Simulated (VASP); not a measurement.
# Mg₆I: molecular dynamics with a thermostat, by thermostat

Mg₆I, slab, 14 atoms in the cell. PBE, molecular dynamics; PAW potentials Mg, I (PBE set).

| Thermostat | Mean temperature (K) | Rise of the mean potential energy above the start (meV/atom) | Electronic steps per ionic step after the first |
|---|---|---|---|
| friction on the slab alone, molecule free | 1344 | -98.4 | 4.2 |
| friction on all atoms | 578 | -83.2 | 4.5 |
| friction on the molecule alone | 736 | -83.0 | 4.6 |
| Nose-Hoover on all atoms | 492 | -132.4 | 4.5 |
| none (NVE) | 1522 | -75.2 | 4.7 |

Limits: molecule and slab give off energy as they settle or react, and that heats the run; 450 fs of 14 atoms are too short for converged averages; the cell is only 5.2 Å across, so each atom moves in step with near copies of itself.

## Input of the first row

INCAR:
```
GGA = PE
PREC = Normal
ENCUT = 200
EDIFF = 1E-5
NELMIN = 4
NELM = 60
ALGO = Fast
LREAL = Auto
LASPH = T
ISMEAR = -1
SIGMA = 0.05
ISYM = 0
LWAVE = F
LCHARG = F
IBRION = 0
NSW = 300
POTIM = 1.5
TEBEG = 500
TEEND = 500
ISIF = 0
RANDOM_SEED = 877657 0 0
MDALGO = 3
LANGEVIN_GAMMA = 20 0
KPAR = 2
NCORE = 2
```

KPOINTS:
```
k-points
0
Monkhorst-Pack
  2 2 1
```

POSCAR:
```
Mg6I
1.0
    6.4185430650      0.0000000000      0.0000000000
    0.0000000000      5.2103300000      0.0000000000
    0.0000000000      0.0000000000     24.5217582414
Mg I
12 2
Selective dynamics
Direct
    0.5000000000      0.7500000000      0.3262408805  F F F
    0.0000000000      0.7500000000      0.3262408805  F F F
    0.7500000000      0.2500000000      0.3640210789  F F F
    0.2500000000      0.2500000000      0.3640210789  F F F
    0.7500000000      0.7500000000      0.4395814757  F F F
    0.2500000000      0.7500000000      0.4395814757  F F F
    0.0000000000      0.2500000000      0.4773616741  T T T
    0.5000000000      0.2500000000      0.4773616741  T T T
    0.0000000000      0.7500000000      0.5529220709  T T T
    0.5000000000      0.7500000000      0.5529220709  T T T
    0.2500000000      0.2500000000      0.5907022693  T T T
    0.7500000000      0.2500000000      0.5907022693  T T T
    1.0423422030      0.3694427641      0.7292200692  T T T
    0.6250000000      0.5000000000      0.7277234391  T T T
```

Commands:
```
cat potpaw_PBE.64/Mg/POTCAR potpaw_PBE.64/I/POTCAR > POTCAR
mpirun -np 4 vasp_std > vasp.out
```

Changes of the last row against the first:
```
- MDALGO = 3
- LANGEVIN_GAMMA = 20 0
+ MDALGO = 1
+ ANDERSEN_PROB = 0.0
```

VASP 6.6.1 took 571 s on 4 cores (Intel Xeon 6975P-C (Granite Rapids)), a shared host.
